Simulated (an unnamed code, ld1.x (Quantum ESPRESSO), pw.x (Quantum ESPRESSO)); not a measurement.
## What a changed setting does to a pw.x run (bcc Mn)

Potential: PAW, ld1.x (Quantum ESPRESSO) 7.5, PBE; core [Ne] 3s2, reference 3p6 3d5 4s2 4p0; waves: 4s (bound): rcut 1.95, rcutus 2.55 bohr; 4s channel at 2.7 Ry: rcut 1.95, rcutus 2.55 bohr; 3p (bound): rcut 1.55, rcutus 1.65 bohr; 4p (bound, empty): rcut 1.55, rcutus 1.65 bohr; 3d (bound): rcut 1.35, rcutus 1.65 bohr; 3d channel at 3.2 Ry: rcut 1.35, rcutus 1.65 bohr; local part: all-electron potential smoothed inside 1.70 bohr (lloc = -1); core correction: a·sin(br)/r model core inside 0.75 bohr; augmentation: PSQ, inside the norm-conserving radii.

The reference run (k-mesh 16³, cutoffs 85/680 Ry, Fermi–Dirac 0.01 Ry, mixing_beta 0.4, conv_thr 1e-9, no spin) gives 1.08 GPa at 10.810 Å³/atom, where all-electron LAPW gives 0.27 GPa. This run, with its own iteration cap, changes conv_thr to 1.0, a wrong or extreme entry chosen on purpose.

```
&control
  calculation='scf', prefix='x', pseudo_dir='./', outdir='./tmp', tstress=.true., disk_io='none'
/
&system
  ibrav=0, nat=1, ntyp=1, ecutwfc=85, ecutrho=680, nbnd=14,
  occupations='smearing', smearing='fd', degauss=0.01
/
&electrons
  conv_thr=1, mixing_beta=0.4, electron_maxstep=70
/
ATOMIC_SPECIES
Mn 1.0 Mn.UPF
CELL_PARAMETERS angstrom
  -1.39290629 1.39290629 1.39290629
  1.39290629 -1.39290629 1.39290629
  1.39290629 1.39290629 -1.39290629
ATOMIC_POSITIONS crystal
Mn 0.0000 0.0000 0.0000
K_POINTS automatic
16 16 16 0 0 0
```

```bash
pw.x < Mn.scf.in > Mn.scf.out
```

Task: How does the run end?

Result: It converges in 1 iterations; the free energy moves by +718.4 meV/atom and the pressure by -333.12 GPa. The result is not a property of the crystal.

```
Message from routine setup:
     using ibrav=0 with symmetry is DISCOURAGED, use correct ibrav instead
     lattice parameter (alat)  =       4.5591  a.u.
     unit-cell volume          =      72.9495 (a.u.)^3
     number of electrons       =        13.00
     number of Kohn-Sham states=           14
     kinetic-energy cutoff     =      85.0000  Ry
     charge density cutoff     =     680.0000  Ry
     scf convergence threshold =      1.0E+00
     Exchange-correlation= SLA  PW   PBX  PBC
     number of k points=   145  Fermi-Dirac smearing, width (Ry)=  0.0100
     iteration #  1     ecut=    85.00 Ry     beta= 0.40
     the Fermi energy is    19.9837 ev
!    total energy              =    -229.73159091 Ry
     estimated scf accuracy    <       0.12685496 Ry
     smearing contrib. (-TS)   =      -0.00826042 Ry
     The total energy is F=E-TS. E is the sum of the following terms:
     one-electron contribution =     -38.80580351 Ry
     hartree contribution      =      30.38825015 Ry
     xc contribution           =     -24.01333919 Ry
     ewald contribution        =    -116.82770839 Ry
     one-center paw contrib.   =     -80.46472955 Ry
     convergence has been achieved in   1 iterations
          total   stress  (Ry/bohr**3)                   (kbar)     P=    -3320.40
     Message from routine punch:
     Nothing written, as per user request (disk_io='none')
```

The run took about 8 s on one core of a shared host (Neoverse-V2, 96 threads, 742 GiB, load 28).
